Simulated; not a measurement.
**BAs (zincblende) under strain**

Zincblende BAs, relaxed with r2SCAN. The symmetry is F-43m (No. 216, cubic); a = 4.784 Å in the conventional setting, 13.68 Å³ an atom. Around B lie 4 As at 2.07 Å; around As lie 4 B at 2.07 Å.

The axes x, y and z are those of this cell:
```
B As
1.0
     0.00000    2.39187    2.39187
     2.39187    0.00000    2.39187
     2.39187    2.39187    0.00000
B As
1 1
Direct
  0.00000 0.00000 0.00000
  0.25000 0.25000 0.25000
```

Unstrained: With PBE the valence top lies at Γ and the conduction bottom at Γ–X (0.80 of the way from Γ), 1.188 eV higher; the smallest vertical gap, at Γ, is 3.276 eV. With r2SCAN the valence top lies at Γ and the conduction bottom at Γ–X (0.80 of the way from Γ), 1.375 eV higher; the smallest vertical gap, at Γ, is 3.437 eV. HSE06 gives an indirect gap of 1.833 eV, from Γ to Γ–X (0.80 of the way from Γ); the least direct gap is 4.112 eV at Γ. Meshes: PBE 10×10×10, r2SCAN 10×10×10, HSE06 6×6×6. Strains are changes of length per length. After each strain the atoms were relaxed again with r2SCAN within the symmetry that the strain leaves, so tilts or polar shifts that break it weren't tested; points keep the names that they have in the unstrained zone. Calculated for a static, non-magnetic cell.

Changes of the least gap in eV (an overlap counts as a negative gap):
```json
{"strain": "epitaxial +5.76 % in the plane normal to [111], free normal strain -1.05 %", "volume change (%)": "+10.7", "space group": "R3m", "PBE": "-0.191", "r2SCAN": "-0.202", "HSE06": "-0.188", "energy rise, r2SCAN (meV/atom)": "92.6"}
{"strain": "biaxial -4.95 % in x and y, z held", "volume change (%)": "-9.7", "space group": "I-4m2", "PBE": "-0.516", "r2SCAN": "–", "HSE06": "-0.533", "energy rise, r2SCAN (meV/atom)": "–"}
{"strain": "isotropic -0.84 % on every length", "volume change (%)": "-2.5", "space group": "F-43m", "PBE": "-0.025", "r2SCAN": "-0.027", "HSE06": "-0.025", "energy rise, r2SCAN (meV/atom)": "3.9"}
```

Epitaxial +5.76 % in the plane normal to [111], free normal strain -1.05 %. HSE06: the gap goes from 1.833 to 1.645 eV (-0.188 eV); the edges go from Γ → Γ–X (0.80) to Γ → (-0.005, 0.448, 0.448); with r2SCAN the top three valence levels at Γ, degenerate before, become 1+2 from the top over 236 meV. Stress change with r2SCAN, compression positive: xx -11.08, yy -11.08, zz -11.08, xy +5.55, xz +5.55, yz +5.55 GPa.

Biaxial -4.95 % in x and y, z held. HSE06: the gap goes from 1.833 to 1.300 eV (-0.533 eV); the edges go from Γ → Γ–X (0.80) to Γ → Γ–X (0.81); with HSE06 the top three valence levels at Γ, degenerate before, become 2+1 from the top over 586 meV. Stress change with PBE, compression positive: xx +21.51, yy +21.51, zz +9.21 GPa.

Isotropic -0.84 % on every length. HSE06: the gap goes from 1.833 to 1.808 eV (-0.025 eV). Stress change with r2SCAN, compression positive: xx +3.76, yy +3.76, zz +3.76 GPa. For HSE06, dE_g/d ln V = 1.0 eV over this step.

The runs are scalar-relativistic, without spin-orbit coupling.

Where an edge lies off the special points, it is a point of the mesh or the k point where a search put PBE's edge or least direct gap, reused for the other functionals, whose own edges may lie a little apart.

Coordinates of k points refer to the reciprocal vectors of the primitive cell of the runs.

The meshes of the hybrids are coarse, so their gaps aren't converged to the digits shown.

The splittings at Γ are without spin-orbit coupling, which regroups them where it is of like size or larger.

Wall times with 2 atoms in the input: PBE single point (4 runs), 1.4 to 2.5 s each; r2SCAN single point (3 runs), 2.3 to 6.4 s each; HSE06 single point (4 runs), 28 to 53 s each. They ran on 2 to 4 threads (processor not recorded). This isn't a like-for-like benchmark. The program was a development build.
